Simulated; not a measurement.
Input

```yaml
crystal:
  lattice:
    - [0.0, 2.5771434102, 2.5771434102]
    - [2.5771434102, 0.0, 2.5771434102]
    - [2.5771434102, 2.5771434102, 0.0]
  atoms:
    - { symbol: Cr, position: [0.125, 0.125, 0.125] }
    - { symbol: Cr, position: [0.875, 0.875, 0.875] }
hamiltonian:
  xc: rpbe
  pseudopotentials:
    kind: paw
    paw:
      Cr: "pseudopotentials/Cr.paw"
basis:
  ecutwfc: 420
  fft_grid_basis: typed
kpoints:
  mp_grid: { grid: [17, 17, 17], shift: [0, 0, 0] }
magnetization:
  spin_polarized: false
scf:
  occupations: { method: fermi_dirac, width: 0.1 }
```

Terminal output

```
Engine: dft, aarch64-unknown-linux-gnu
Pseudopotentials: kind: paw
Pseudopotential: Cr, paw, valence charge 14, recommended cutoff 420 eV (normal) 
Functional definition: RPBE
  parameter kappa = 0.804
  parameter beta = 0.06672455060314922
  exchange = rpbe_x(kappa = kappa, mu = beta*pi^2/3)
  correlation = pbe_c(beta = beta)
Crystal: 2 atoms, lattice volume = 34.233 Å³
Basis set: ecut = 420 eV, 645 PW (Γ)
Bands: 18, of which v1, the nominal top of the filled ones, is band 14 counted from 1 (13 counted from 0)
Symmetry: 48 space group operations
Space group: Fd-3m (ITA 227), of the structure as read, at distance tolerance 3.2e-5 Å
k-points: 165 of 4913
Non-local potential: Cr, projectors of the file, l = 0: 3, l = 1: 2, l = 2: 3, l = 3: 1
PAW form: soft (Blöchl's): semilocal exchange-correlation on the pseudo side does not see the compensation charge
PAW frozen core: Cr, regenerated for the run's functional, and the local potential with it (the file was generated under x = pbe(κ = 0.804, μ = 0.2195149727645171), c = pbe(β = 0.06672455060314922))
PAW one-centre angular grid: Cr, 590 points (default); XC on 64 Gauss nodes
Initial density: superposition of atomic densities (neutral atoms: chi_scale 0, normalization atom), corrected by the library's trained network
Initial wavefunctions: pseudopotential atomic-orbital guess
Functional: x = rpbe, c = pbe(β = 0.06672455060314922)
SCF iter   1: F=—  HF=-6760.262025 eV  |F-HF|=—  |Δ(HF+E_count)|=         —  Δρ=6.96e-3  dr2=1.00e-2  ethr=1.77e-3  ⟨swp⟩=3.1  Hψ=11333  notcnv=0
SCF iter   2: F=—  HF=-6760.263607 eV  |F-HF|=—  |Δ(HF+E_count)|=   1.58e-3  Δρ=3.43e-3  dr2=2.46e-3  ethr=3.58e-5  ⟨swp⟩=2.0  Hψ=5116  notcnv=0
SCF iter   3: F=—  HF=-6760.264505 eV  |F-HF|=—  |Δ(HF+E_count)|=   8.98e-4  Δρ=1.21e-3  dr2=4.03e-4  ethr=8.79e-6  ⟨swp⟩=1.0  Hψ=2970  notcnv=0
SCF iter   4: F=—  HF=-6760.264586 eV  |F-HF|=—  |Δ(HF+E_count)|=   8.14e-5  Δρ=4.09e-4  dr2=8.98e-5  ethr=1.44e-6  ⟨swp⟩=2.7  Hψ=5227  notcnv=0
SCF iter   5: F=—  HF=-6760.264581 eV  |F-HF|=—  |Δ(HF+E_count)|=   5.30e-6  Δρ=7.48e-5  dr2=1.14e-6  ethr=3.21e-7  ⟨swp⟩=2.0  Hψ=3973  notcnv=0
SCF iter   6: F=—  HF=-6760.264582 eV  |F-HF|=—  |Δ(HF+E_count)|=   1.11e-6  Δρ=2.38e-5  dr2=1.16e-7  ethr=4.08e-9  ⟨swp⟩=2.0  Hψ=3999  notcnv=0
SCF iter   7: F=-6760.264582 eV  HF=-6760.264582 eV  |F-HF|=2.93e-9  |Δ(HF+E_count)|=   1.11e-7  Δρ=4.54e-6  dr2=4.19e-9  ethr=3.57e-10  ⟨swp⟩=2.0  Hψ=5970  notcnv=0
SCF 1 converged in 7 iterations: F = -6760.264582 eV  dr2 = 4.19e-9
SCF converged after 7 iterations
Free energy (F): -6760.264582 eV
Harris-Foulkes:  -6760.264582 eV  (|F-HF|=2.93e-9)
Internal energy: -6760.123217 eV  (E = F + TS)
E sigma→0 (E₀):  -6760.193899 eV
Entropy (-TS):   -0.141365 eV (-70.683 meV/atom)
Fermi energy:    11.716775 eV
--- Per-component energies (eV) ---
  E_band       = -479.431639
  E_kinetic    = 689.242880
  E_local      = -3474.520406  (includes V_loc(G=0)·N_el)
  E_nonlocal   = 166.484849
  E_hartree    = 1492.197618
  E_xc         = -276.319748
  E_vxc        = -351.584998  (∫ρ·V_xc dr)
  E_paw        = -2407.461043  (= ΣΔE_a)
  E_vpaw       = -493.453067  (= ΣTr[D̂ρ^β])
  E_aug_tail   = 0.000765  (compensation charges beyond the density's cutoff)
  E_ewald      = -2949.646580
  E_core_change = -0.101553  (= ΣΔE_core)
  E_smearing   = -0.141365  (= −TS)
  E_closure    = -0.000000  (closes the sum)
  Σ components = -6760.264582   (vs F -6760.264582, Δ=0.00e0)
```

Time and hardware: the run behind this (2 atoms in its input) took 1.8 s of wall time on 2 threads (processor not recorded). The program was a development build.
